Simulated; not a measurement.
All numbers below come from DFT PBE, scalar-relativistic, plane waves, PAW. Cutoff 420 eV, Γ-centred meshes of about 0.25 Å⁻¹ or finer for metals and 0.3 Å⁻¹ for insulators (2π included), Gaussian smearing. No spin polarisation.

Relaxed structures of B3P2, with energies over the first row. Coordination counts P atoms around B (those within 1.25 times the shortest such distance or 1.15 times the sum of covalent radii, 1.27 where that leaves under three; a slash parts the counts of unlike sites).

| # | form | sites | V (Å³/atom) | coordination | ΔE (meV/atom) |
| --- | --- | --- | --- | --- | --- |
| 1 | I4_1/amd | B 8e, 4a; P 8e | 10.9 | B 2/4 | 0 |
| 2 | P-4m2 | B 2f, 1a; P 2g | 12.4 | B 2/4 | 169 |

A further structure, relaxed alike:

Space group R-3m:H (No. 166). a = 3.147 Å, b = 3.147 Å, c = 38.698 Å, α = 90.00°, β = 90.00°, γ = 120.00°
| atom | site | symmetry | x | y | z |
| --- | --- | --- | --- | --- | --- |
| B | 6c | 3m | 0.0000 | 0.0000 | 0.8263 |
| B | 6c | 3m | 0.6667 | 0.3333 | 0.7581 |
| B | 6c | 3m | 0.0000 | 0.0000 | 0.9775 |
| P | 6c | 3m | 0.0000 | 0.0000 | 0.7759 |
| P | 6c | 3m | 0.6667 | 0.3333 | 0.9593 |

Question: Place it among the others.

Answer: It falls between rows 1 and 2, 16 meV/atom above row 1, with space group R-3m (No. 166) and 11.1 Å³/atom. Counting P atoms around B, this cell has B 1/3/4 and row 1 has B 2/4. This cell holds B–B nets (shortest 1.74 Å); row 1 holds B–B chains (shortest 1.78 Å). Around B on its first site lie 3 B at 1.90 Å and 1 P at 1.95 Å; B on its second site is surrounded by 4 P at 1.94–1.96 Å; B on its third site is surrounded by 1 B at 1.74 Å and 3 P at 1.95 Å; around P on its first site lie 4 B at 1.94–1.95 Å; 1 more site not described.

The k mesh leaves some 4 meV/atom of noise in the energy of each metallic cell. In P-4m2 an odd number of electrons in the primitive cell allows no gap without spin; a larger cell or a magnetic state could open one. With atoms moved at random, row 1 came back. Row 2 and the further cell had no clear such test and can be saddle points.

Wall time of the runs, where recorded: PBE cell relaxation (3 runs, 5 to 10 atoms), 22 s to 2.2 min each on one thread; PBE phonon run, 13 min on 3 threads. They ran on Intel Xeon 6975P-C (Granite Rapids). Launch command of the longest: `dft run input.yaml --threads 3 --pin off --max-ram 7680MiB --backend cpu --events-out ev --progress --plain --runs-dir out`. This isn't a like-for-like benchmark. The hosts were shared with other jobs. The program was a development build.
